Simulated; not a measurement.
# La on Au(111): change of the work function

Wanted: Δφ(θ) for La/Au(111), starting from the fcc site.

Calculated with an electronic-structure code; plane-wave DFT, PBE, built-in PAW.

## Step 1: The starting structure

The cell holds 4 atoms: 4 Au. Cell: a = 2.885 Å, b = 2.885 Å, c = 25.067 Å, α = 90.0°, β = 90.0°, γ = 60.0°. Vacuum lies along c.

## Step 2: The clean slab

The bare slab comes first, as the zero from which every change is counted. The two lowest layers are held at bulk places and the upper ones relax. The dipole correction removes the false field that a one-sided slab makes across the periodic vacuum, so each face gets a flat vacuum level of its own.

input.yaml

```yaml
crystal:
  lattice:
    - [2.8849956672, 0.0, 0.0]
    - [1.4424978336, 2.4984795376, 0.0]
    - [0.0, 0.0, 25.0667672949]
  atoms:
    - { symbol: Au, position: [0.0, 0.0, 0.3590411118] }
    - { symbol: Au, position: [0.3333333333, 0.3333333333, 0.4530137039] }
    - { symbol: Au, position: [0.6666666667, 0.6666666667, 0.5469862961] }
    - { symbol: Au, position: [0.0, 0.0, 0.6409588882] }
kpoints:
  mp_grid: { grid: [12, 12, 1] }
hamiltonian:
  xc: pbe
scf:
  occupations: { method: fermi_dirac, width: 0.1 }
  convergence: { dr2_threshold: 1.0e-08 }
efield:
  axis: 3
  dipole_correction: true
  ramp_position: 0.97
  ramp_width: 0.06
relax:
  f_tol: 0.02
  max_steps: 60
  constraints: [{ sites: [0, 1] }]
output:
  write_potential: true
  write_density: true
  volumetric_format: npy
```

Launch:

```console
$ dft run input.yaml --threads 8 --pin off --max-ram 12288MiB --backend cpu --events-out ev --progress --plain --runs-dir out
```

Numbers of over 12 decimals in the logs are rounded to 6 here.

What it wrote:

```text
Engine: dft, aarch64-unknown-linux-gnu
Pseudopotentials: kind: paw
Pseudopotential: Au, paw, valence charge 19, recommended cutoff 420 eV (normal), Au.paw
Functional definition: PBE
  parameter kappa = 0.804
  parameter beta = 0.066725
  exchange = pbe_x(kappa = kappa, mu = beta*pi^2/3)
  correlation = pbe_c(beta = beta)
Crystal: 4 atoms, lattice volume = 180.684 Å³
Basis set: ecut = 420 eV, 3551 PW (Γ), exchange–correlation on 40×40×360 points (8 copies of the dense FFT grid, shifted against one another)
Bands: 46, of which v1, the nominal top of the filled ones, is band 38 counted from 1 (37 counted from 0)
Symmetry: 6 space group operations
k-points: 19 of 144 (time reversal used)
Non-local potential: Au, projectors of the file, l = 0: 3, l = 1: 2, l = 2: 2, l = 3: 1
PAW form: soft (Blöchl's): semilocal exchange-correlation on the pseudo side does not see the compensation charge
PAW one-centre angular grid: Au, 590 points (default); XC on 64 Gauss nodes
Initial density: superposition of atomic densities (neutral atoms: chi_scale 0, normalization atom), corrected by the library's trained network
Initial wavefunctions: pseudopotential atomic-orbital guess
Functional: x = pbe(κ = 0.804, μ = 0.219515), c = pbe(β = 0.066725)
SCF iter   1: F=—  HF=-52596.643584 eV  |F-HF|=—  |Δ(HF+E_count)|=         —  Δρ=2.65e-3  dr2=1.90e-1  ethr=1.77e-3  p=0.000 e·Å  D=2.37e-14 V/Å  ΔV_dip=-0.00 eV  dr2_dipole=3.35e-8  V_vac-E_F(+/−)=4.66/4.66 eV  ⟨swp⟩=8.5  Hψ=3805  notcnv=0  defer=13
efield: sawtooth ramp at fractional position 0.9700 (set: `efield.ramp_position`, or a place that a band, a saddle search or an elastic batch's reference lends), width 0.0600; the density the first Hamiltonian is built on has a dipole p = 0.000 e·Å; the dipole correction subtracts the counter field D = 2.37e-14 V/Å, which shifts the + side's vacuum level by -0.00 eV against the − side's; the planar-averaged density in the ramp window peaks in size at 8.1e-6 e/Å³
preconditioner: auto → LDOS  [metal: Δε(μ)=0.172 eV  Ē_g=9.110 eV  σ=0.100 eV  W_gap=0.38  n_scr=18 (ndim 8)  ℏωp=18.3 eV  f_vac=0.579  D(μ)=1.84/eV (n_scr^D=10)  β→1.0]
SCF iter   2: F=—  HF=-52596.644384 eV  |F-HF|=—  |Δ(HF+E_count)|=   8.00e-4  Δρ=2.54e-3  dr2=2.99e-2  ethr=2.50e-4  p=-0.000 e·Å  D=-4.26e-5 V/Å  ΔV_dip=0.00 eV  dr2_dipole=1.06e-8  V_vac-E_F(+/−)=5.15/5.15 eV  ⟨swp⟩=2.2  Hψ=1469  notcnv=0  defer=30
SCF iter   3: F=—  HF=-52596.638971 eV  |F-HF|=—  |Δ(HF+E_count)|=   5.41e-3  Δρ=5.04e-4  dr2=1.80e-3  ethr=3.94e-5  p=-0.000 e·Å  D=-1.46e-5 V/Å  ΔV_dip=0.00 eV  dr2_dipole=1.40e-8  V_vac-E_F(+/−)=5.06/5.05 eV  ⟨swp⟩=2.0  Hψ=1309  notcnv=0  defer=30
SCF iter   4: F=—  HF=-52596.638906 eV  |F-HF|=—  |Δ(HF+E_count)|=   6.46e-5  Δρ=2.39e-4  dr2=4.64e-4  ethr=2.37e-6  p=-0.000 e·Å  D=-5.97e-6 V/Å  ΔV_dip=0.00 eV  dr2_dipole=6.06e-11  V_vac-E_F(+/−)=5.08/5.08 eV  ⟨swp⟩=2.3  Hψ=1444  notcnv=0  defer=30
SCF iter   5: F=—  HF=-52596.638842 eV  |F-HF|=—  |Δ(HF+E_count)|=   6.46e-5  Δρ=6.27e-5  dr2=1.28e-5  ethr=6.10e-7  p=-0.000 e·Å  D=-2.82e-6 V/Å  ΔV_dip=0.00 eV  dr2_dipole=2.18e-11  V_vac-E_F(+/−)=5.09/5.09 eV  ⟨swp⟩=2.1  Hψ=1263  notcnv=0  defer=30
SCF iter   6: F=—  HF=-52596.638845 eV  |F-HF|=—  |Δ(HF+E_count)|=   3.61e-6  Δρ=1.93e-5  dr2=5.66e-7  ethr=1.69e-8  p=-0.000 e·Å  D=-1.43e-6 V/Å  ΔV_dip=0.00 eV  dr2_dipole=5.42e-11  V_vac-E_F(+/−)=5.09/5.09 eV  ⟨swp⟩=3.1  Hψ=1632  notcnv=0  defer=30
SCF iter   7: F=—  HF=-52596.638889 eV  |F-HF|=—  |Δ(HF+E_count)|=   4.36e-5  Δρ=6.30e-6  dr2=5.35e-8  ethr=7.45e-10  p=-0.000 e·Å  D=-6.40e-7 V/Å  ΔV_dip=0.00 eV  dr2_dipole=1.76e-11  V_vac-E_F(+/−)=5.09/5.09 eV  ⟨swp⟩=2.1  Hψ=1311  notcnv=0  defer=30
SCF iter   8: F=-52596.638889 eV  HF=-52596.638889 eV  |F-HF|=8.77e-9  |Δ(HF+E_count)|=   2.58e-7  Δρ=1.33e-6  dr2=2.75e-9  ethr=1.32e-11  p=-0.000 e·Å  D=-7.80e-8 V/Å  ΔV_dip=0.00 eV  dr2_dipole=1.60e-13  V_vac-E_F(+/−)=5.09/5.09 eV  ⟨swp⟩=10.5  Hψ=6246  notcnv=0
SCF 1 converged in 8 iterations: F = -52596.638889 eV  dr2 = 2.75e-9
  greatest PAW one-centre occupation: 1.000 electrons in one spin orbital (limit 2), on the Au atom at site 0 (counted from 0), in its partial waves of l = 0
relax step   1: F+E_penalty+E_count = -52596.63888925 eV  Δ(F+E_penalty+E_count) = +0.000e0 eV  max|allowed force component| = 4.529e-1 eV/Å  Δτ_max = 0.0000 Å  (8 SCF iters, accepted)
Initial density: handed on by an earlier stage of this run
Initial wavefunctions: those handed on with the density
iter 1 solved again at ethr=6.60e-5 eV; its pass at ethr=3.10e-3 eV (dr2=5.02e-2 eV) is discarded
SCF iter   1: F=—  HF=-52596.690377 eV  |F-HF|=—  |Δ(HF+E_count)|=         —  Δρ=5.26e-3  dr2=5.37e-2  ethr=6.60e-5  p=0.000 e·Å  D=2.12e-6 V/Å  ΔV_dip=-0.00 eV  dr2_dipole=6.16e-4  V_vac-E_F(+/−)=5.11/5.11 eV  ⟨swp⟩=2.0  Hψ=3735  notcnv=0  defer=19
efield: sawtooth ramp at fractional position 0.9700 (set: `efield.ramp_position`, or a place that a band, a saddle search or an elastic batch's reference lends), width 0.0600; the density the first Hamiltonian is built on has a dipole p = 0.000 e·Å; the dipole correction subtracts the counter field D = 2.12e-6 V/Å, which shifts the + side's vacuum level by -0.00 eV against the − side's; the planar-averaged density in the ramp window peaks in size at 1.2e-5 e/Å³
preconditioner: auto → LDOS  [metal: Δε(μ)=0.042 eV  Ē_g=9.104 eV  σ=0.100 eV  W_gap=0.10  n_scr=18 (ndim 8)  ℏωp=18.3 eV  f_vac=0.572  D(μ)=2.06/eV (n_scr^D=10)  β→1.0]
SCF iter   2: F=—  HF=-52596.694768 eV  |F-HF|=—  |Δ(HF+E_count)|=   4.39e-3  Δρ=3.93e-3  dr2=9.20e-2  ethr=6.60e-5  p=0.004 e·Å  D=3.99e-3 V/Å  ΔV_dip=-0.10 eV  dr2_dipole=1.25e-2  V_vac-E_F(+/−)=4.99/5.09 eV  ⟨swp⟩=2.4  Hψ=1486  notcnv=0  defer=19
SCF iter   3: F=—  HF=-52596.676917 eV  |F-HF|=—  |Δ(HF+E_count)|=   1.79e-2  Δρ=6.43e-4  dr2=3.08e-3  ethr=6.60e-5  p=-0.002 e·Å  D=-1.74e-3 V/Å  ΔV_dip=0.04 eV  dr2_dipole=9.43e-4  V_vac-E_F(+/−)=5.14/5.10 eV  ⟨swp⟩=2.1  Hψ=1442  notcnv=0  defer=19
SCF iter   4: F=—  HF=-52596.676916 eV  |F-HF|=—  |Δ(HF+E_count)|=   9.47e-7  Δρ=3.74e-4  dr2=7.20e-4  ethr=4.05e-6  p=-0.002 e·Å  D=-2.42e-3 V/Å  ΔV_dip=0.06 eV  dr2_dipole=5.96e-5  V_vac-E_F(+/−)=5.15/5.09 eV  ⟨swp⟩=2.1  Hψ=1311  notcnv=0  defer=22
SCF iter   5: F=—  HF=-52596.676763 eV  |F-HF|=—  |Δ(HF+E_count)|=   1.54e-4  Δρ=7.00e-5  dr2=3.56e-5  ethr=9.47e-7  p=-0.003 e·Å  D=-3.00e-3 V/Å  ΔV_dip=0.08 eV  dr2_dipole=5.37e-6  V_vac-E_F(+/−)=5.17/5.09 eV  ⟨swp⟩=2.1  Hψ=1300  notcnv=0  defer=22
[...]
efield: sawtooth ramp at fractional position 0.9700 (set: `efield.ramp_position`, or a place that a band, a saddle search or an elastic batch's reference lends), width 0.0600; the density the first Hamiltonian is built on has a dipole p = -0.003 e·Å; the dipole correction subtracts the counter field D = -2.99e-3 V/Å, which shifts the + side's vacuum level by +0.08 eV against the − side's; the planar-averaged density in the ramp window peaks in size at 1.1e-5 e/Å³
preconditioner: auto → LDOS  [metal: Δε(μ)=0.030 eV  Ē_g=9.090 eV  σ=0.100 eV  W_gap=0.07  n_scr=18 (ndim 8)  ℏωp=18.3 eV  f_vac=0.571  D(μ)=2.08/eV (n_scr^D=10)  β→1.0]
SCF iter   2: F=—  HF=-52596.680203 eV  |F-HF|=—  |Δ(HF+E_count)|=   4.93e-5  Δρ=1.03e-3  dr2=4.91e-3  ethr=7.51e-6  p=-0.001 e·Å  D=-1.07e-3 V/Å  ΔV_dip=0.03 eV  dr2_dipole=1.07e-3  V_vac-E_F(+/−)=5.12/5.09 eV  ⟨swp⟩=2.3  Hψ=1669  notcnv=0  defer=32
SCF iter   3: F=—  HF=-52596.679211 eV  |F-HF|=—  |Δ(HF+E_count)|=   9.92e-4  Δρ=1.75e-4  dr2=8.20e-5  ethr=6.46e-6  p=-0.003 e·Å  D=-2.60e-3 V/Å  ΔV_dip=0.07 eV  dr2_dipole=9.63e-6  V_vac-E_F(+/−)=5.16/5.09 eV  ⟨swp⟩=2.0  Hψ=1319  notcnv=0  defer=32
SCF iter   4: F=—  HF=-52596.679203 eV  |F-HF|=—  |Δ(HF+E_count)|=   8.15e-6  Δρ=6.40e-5  dr2=1.93e-5  ethr=1.08e-7  p=-0.003 e·Å  D=-2.59e-3 V/Å  ΔV_dip=0.06 eV  dr2_dipole=7.14e-6  V_vac-E_F(+/−)=5.15/5.09 eV  ⟨swp⟩=3.1  Hψ=1610  notcnv=0  defer=32
SCF iter   5: F=—  HF=-52596.679198 eV  |F-HF|=—  |Δ(HF+E_count)|=   4.88e-6  Δρ=3.22e-5  dr2=5.79e-6  ethr=2.54e-8  p=-0.003 e·Å  D=-2.71e-3 V/Å  ΔV_dip=0.07 eV  dr2_dipole=1.92e-6  V_vac-E_F(+/−)=5.16/5.09 eV  ⟨swp⟩=2.3  Hψ=1097  notcnv=0  defer=32
SCF iter   6: F=—  HF=-52596.679242 eV  |F-HF|=—  |Δ(HF+E_count)|=   4.39e-5  Δρ=7.79e-6  dr2=3.32e-7  ethr=7.61e-9  p=-0.003 e·Å  D=-2.76e-3 V/Å  ΔV_dip=0.07 eV  dr2_dipole=1.31e-7  V_vac-E_F(+/−)=5.16/5.09 eV  ⟨swp⟩=2.6  Hψ=1366  notcnv=0  defer=32
SCF iter   7: F=-52596.679242 eV  HF=-52596.679242 eV  |F-HF|=2.72e-8  |Δ(HF+E_count)|=   1.35e-9  Δρ=2.02e-6  dr2=8.88e-9  ethr=1.32e-11  p=-0.003 e·Å  D=-2.78e-3 V/Å  ΔV_dip=0.07 eV  dr2_dipole=7.31e-10  V_vac-E_F(+/−)=5.16/5.09 eV  ⟨swp⟩=8.9  Hψ=6705  notcnv=0
SCF 3 converged in 7 iterations: F = -52596.679242 eV  dr2 = 8.88e-9
relax step   3: F+E_penalty+E_count = -52596.67924179 eV  Δ(F+E_penalty+E_count) = -2.442e-3 eV  max|allowed force component| = 3.338e-2 eV/Å  Δτ_max = 0.0445 Å  (7 SCF iters, accepted)
SCF iter   1: F=—  HF=-52596.679304 eV  |F-HF|=—  |Δ(HF+E_count)|=         —  Δρ=2.15e-4  dr2=1.30e-4  ethr=1.62e-6  p=-0.003 e·Å  D=-2.78e-3 V/Å  ΔV_dip=0.07 eV  dr2_dipole=2.24e-5  V_vac-E_F(+/−)=5.16/5.09 eV  ⟨swp⟩=3.0  Hψ=1833  notcnv=0  defer=33
efield: sawtooth ramp at fractional position 0.9700 (set: `efield.ramp_position`, or a place that a band, a saddle search or an elastic batch's reference lends), width 0.0600; the density the first Hamiltonian is built on has a dipole p = -0.003 e·Å; the dipole correction subtracts the counter field D = -2.78e-3 V/Å, which shifts the + side's vacuum level by +0.07 eV against the − side's; the planar-averaged density in the ramp window peaks in size at 1.2e-5 e/Å³
preconditioner: auto → LDOS  [metal: Δε(μ)=0.025 eV  Ē_g=9.092 eV  σ=0.100 eV  W_gap=0.06  n_scr=18 (ndim 8)  ℏωp=18.3 eV  f_vac=0.571  D(μ)=2.08/eV (n_scr^D=10)  β→1.0]
SCF iter   2: F=—  HF=-52596.679312 eV  |F-HF|=—  |Δ(HF+E_count)|=   7.60e-6  Δρ=1.39e-4  dr2=8.08e-5  ethr=1.71e-7  p=-0.003 e·Å  D=-3.01e-3 V/Å  ΔV_dip=0.08 eV  dr2_dipole=1.09e-5  V_vac-E_F(+/−)=5.17/5.09 eV  ⟨swp⟩=2.6  Hψ=1757  notcnv=0  defer=33
SCF iter   3: F=—  HF=-52596.679298 eV  |F-HF|=—  |Δ(HF+E_count)|=   1.35e-5  Δρ=2.59e-5  dr2=1.41e-6  ethr=1.06e-7  p=-0.003 e·Å  D=-2.83e-3 V/Å  ΔV_dip=0.07 eV  dr2_dipole=1.28e-7  V_vac-E_F(+/−)=5.16/5.09 eV  ⟨swp⟩=2.0  Hψ=1266  notcnv=0  defer=33
SCF iter   4: F=—  HF=-52596.679345 eV  |F-HF|=—  |Δ(HF+E_count)|=   4.65e-5  Δρ=7.47e-6  dr2=1.30e-7  ethr=1.86e-9  p=-0.003 e·Å  D=-2.85e-3 V/Å  ΔV_dip=0.07 eV  dr2_dipole=3.25e-9  V_vac-E_F(+/−)=5.16/5.09 eV  ⟨swp⟩=2.8  Hψ=1607  notcnv=0  defer=33
SCF iter   5: F=-52596.679345 eV  HF=-52596.679345 eV  |F-HF|=1.65e-8  |Δ(HF+E_count)|=   1.93e-9  Δρ=1.58e-6  dr2=5.85e-9  ethr=1.32e-11  p=-0.003 e·Å  D=-2.84e-3 V/Å  ΔV_dip=0.07 eV  dr2_dipole=1.52e-10  V_vac-E_F(+/−)=5.16/5.09 eV  ⟨swp⟩=8.5  Hψ=6510  notcnv=0
SCF 4 converged in 5 iterations: F = -52596.679345 eV  dr2 = 5.85e-9
relax step   4: F+E_penalty+E_count = -52596.67934504 eV  Δ(F+E_penalty+E_count) = -1.032e-4 eV  max|allowed force component| = 3.322e-4 eV/Å  Δτ_max = 0.0072 Å  (5 SCF iters, accepted)
NSCF: frozen V_eff on 19 k-points
the band table was solved once a step of the walk had ended and its energy, with any forces and stress, was formed, with the checks that follow a solve (4848 applications of the Hamiltonian). They found nothing against the state; the energy, forces and stress were not computed again (output.eigenvalues in the input reference)
WARN: The input density's exchange-correlation potential varies sharply where the density is thin. Do not read a vacuum level from v_tot or v_xc, or from such a field of the output density. On a cell that repeats whose density bears no net charge and no dipole along the vacuum's axis use v_es (v_loc + v_h of the components); under efield.dipole_correction with no amplitude use v_es + v_field, which holds any external [...]
SCF converged after 5 iterations
Free energy (F): -52596.679345 eV
Harris-Foulkes:  -52596.679345 eV  (|F-HF|=1.65e-8)
Internal energy: -52596.616976 eV  (E = F + TS)
E sigma→0 (E₀):  -52596.648161 eV
Entropy (-TS):   -0.062369 eV (-15.592 meV/atom)
Fermi energy:    4.576791 eV
Dipole field:    D = -0.002861 V/Å  (p = -0.002857 e·Å, saw-weighted, corrected)
Work function:   Φ+ = 5.1611 eV   Φ− = 5.0894 eV
Levels:          The Fermi level and band energies are counted from a zero that moves with the ramp; work functions are not
--- Per-component energies (eV) ---
  E_band       = -2028.269007
  E_kinetic    = 2417.174751
  E_local      = -123812.545398  (includes V_loc(G=0)·N_el)
  E_nonlocal   = 297.482364
  E_hartree    = 60807.441300
  E_xc         = -909.996381
  E_vxc        = -1098.008811  (∫ρ·V_xc dr)
  E_paw        = -38827.364876  (= ΣΔE_a)
  E_vpaw       = -1447.265217  (= ΣTr[D̂ρ^β])
  E_aug_tail   = 0.005791  (compensation charges beyond the density's cutoff)
  E_efield     = 0.000004  (sawtooth field / dipole correction)
  E_vefield    = 0.016683  (∫n·V_field dr)
  E_ewald      = 47431.185468
  E_smearing   = -0.062369  (= −TS)
  E_closure    = -0.000000  (closes the sum)
  Σ components = -52596.679345   (vs F -52596.679345, Δ=0.00e0)
--- Forces (eV/Å), atoms counted from 1 ---
  atom   1  Au    -0.00000000     0.00000000    -0.46100372
  atom   2  Au     0.00000000    -0.00000000     0.46099690
  atom   3  Au    -0.00000000    -0.00000000    -0.00028485
  atom   4  Au     0.00000000    -0.00000000     0.00033221
  max |Σ_I F_I| component: 4.05e-5 eV/Å
--- Band table (eV; the first three rows and the last of 19) ---
  k-point 0: bands = [... 34 lower, 1.7691, 2.2535, 2.2535, 2.5120, 2.5120, 3.2454, 4.5875, 8.8871, ... 4 higher]
  k-point 1: bands = [... 34 lower, 1.7913, 1.9875, 2.2470, 2.3346, 2.5176, 3.6533, 5.1813, 8.9999, ... 4 higher]
  k-point 2: bands = [... 34 lower, 1.7371, 1.7451, 2.2250, 2.5297, 2.6213, 4.3338, 6.3960, 9.3547, ... 4 higher]
  k-point 18: bands = [... 34 lower, 2.3516, 2.3787, 7.4935, 7.5162, 7.5524, 8.1112, 9.4211, 9.4522, ... 4 higher]
--- Relaxed structure (4 steps of the walk, 4 accepted, 0 SCFs on fresh bases) ---
  F+E_penalty+E_count = -52596.67934504 eV   max|allowed force component| = 3.322e-4 eV/Å
  atoms:
    - { symbol: Au, position: [0.0, 0.0, 0.359041] }
    - { symbol: Au, position: [0.333333, 0.333333, 0.453014] }
    - { symbol: Au, position: [0.666667, 0.666667, 0.550234] }
    - { symbol: Au, position: [1.4451661526822267e-17, 0, 0.649948] }
```

Wall time 7.9 s (8 threads of Arm Neoverse V1, shared host); peak memory 0.68 GiB.

The steps of the relaxation:

```
step  energy less that of the first step (eV)  largest force component (eV/Å)
   1                                   0.0000                          0.4529
   2                                  -0.0379                          0.1601
   3                                  -0.0404                          0.0334
   4                                  -0.0405                          0.0003
```

Forces are held to the 6 operations that the run works with; a distortion that breaks them can't arise in this run.

The atoms that moved most (Å):

```
atom     dx     dy     dz  length
 Au4  0.000  0.000  0.225   0.225
 Au3  0.000  0.000  0.081   0.081
```

The relaxed structure:

```xyz
4
Lattice="2.8850 0.0000 0.0000 1.4425 2.4985 0.0000 0.0000 0.0000 25.0668" Properties=species:S:1:pos:R:3
Au    0.0000    0.0000    9.0000
Au    1.4425    0.8328   11.3556
Au    2.8850    1.6657   13.7926
Au    0.0000    0.0000   16.2921
```

Numbers from this step:

* energy at zero smearing: -52596.6482 eV
* work function, upper face: 5.161 eV
* work function, lower face: 5.089 eV
* dipole along the normal: -0.002857 e·Å
* step between the vacuum levels: 0.07172 eV

Running mean over 2.356 Å of the planar mean; the ramp of the sawtooth is left out. The electron's electrostatic potential energy less the Fermi level by z:

```
z (Å)  electron's electrostatic potential energy less the Fermi level (eV)
  3.5                                                                 5.09
  4.0                                                                 5.09
  4.5                                                                 5.09
  5.0                                                                 5.09
  5.5                                                                 5.07
  6.0                                                                 5.03
  6.5                                                                 4.84
  7.0                                                                 4.02
  7.5                                                                 1.06
  8.0                                                                -3.47
  8.5                                                                -7.10
  9.0                                                                -8.30
  9.5                                                                -8.57
 10.0                                                                -8.66
 10.5                                                                -8.70
 11.0                                                                -8.73
 11.5                                                                -8.66
 12.0                                                                -8.28
 12.5                                                                -8.00
 13.0                                                                -8.13
 13.5                                                                -8.52
 14.0                                                                -8.47
 14.5                                                                -7.78
 15.0                                                                -7.31
 15.5                                                                -7.54
 16.0                                                                -8.13
 16.5                                                                -7.87
 17.0                                                                -5.77
 17.5                                                                -1.46
 18.0                                                                 2.69
 18.5                                                                 4.60
 19.0                                                                 5.02
 19.5                                                                 5.13
 20.0                                                                 5.15
 20.5                                                                 5.16
 21.0                                                                 5.16
 21.5                                                                 5.16
 22.0                                                                 5.16
```

The relaxation took 4 steps and lowered the energy by 0.040 eV; the largest force on the free atoms ends at 3.3e-4 eV/Å.

The work function of the upper face is 5.16 eV.

(Continued in part 2 of 5.)

[Logs are printed without paths, hosts, clocks, repeated set-up lines and the standing remarks that a program may print on its own settings, such as how far it seeks lower states.]

[Hosts, paths, dates, database ids (printed as entryN), source tags and the programs' standing remarks are cut or masked in the printed files.]

[Maps of the electrostatic potential energy from the program leave out the sawtooth potential of an applied field or a dipole correction, so their vacuum need not be flat; planar profiles and work functions include it.]
